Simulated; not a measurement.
2 distorted cells of C, built from the CdI2 structure. PBE on all-electron LAPW: scalar-relativistic, point nucleus. 4×4×2 (half-step shift) k-points (coarse, not zone-converged), Fermi–Dirac occupations at kT = 0.15 eV. In metals such a mesh can move stress, forces and moments by their own size. No spin polarisation.

**Question.** Rank the cells by free energy an atom on this mesh, lowest first.
A.
6.36 Å³ an atom
```
CELL_PARAMETERS angstrom
2.51998 -0.10959 0.04242
-1.35490 2.07049 -0.10385
0.06927 -0.15582 3.76948
ATOMIC_POSITIONS crystal
C 0.13309 0.84310 0.74618
C 0.41602 0.37871 0.93423
C 0.73189 0.04604 0.44627
```
B.
6.59 Å³ an atom
```
CELL_PARAMETERS angstrom
2.33424 -0.00239 0.02888
-1.16919 2.25092 0.01067
0.04717 0.04735 3.76502
ATOMIC_POSITIONS crystal
C 0.78369 0.69443 0.98863
C 0.06729 0.33919 0.24582
C 0.42005 0.09475 0.75452
```

**Answer.** B (lowest), A (+0.44 eV an atom).

From the lowest up, pressure and r.m.s. force: 2.0 GPa, 1.00 eV/Å; 55.5 GPa, 8.98 eV/Å.
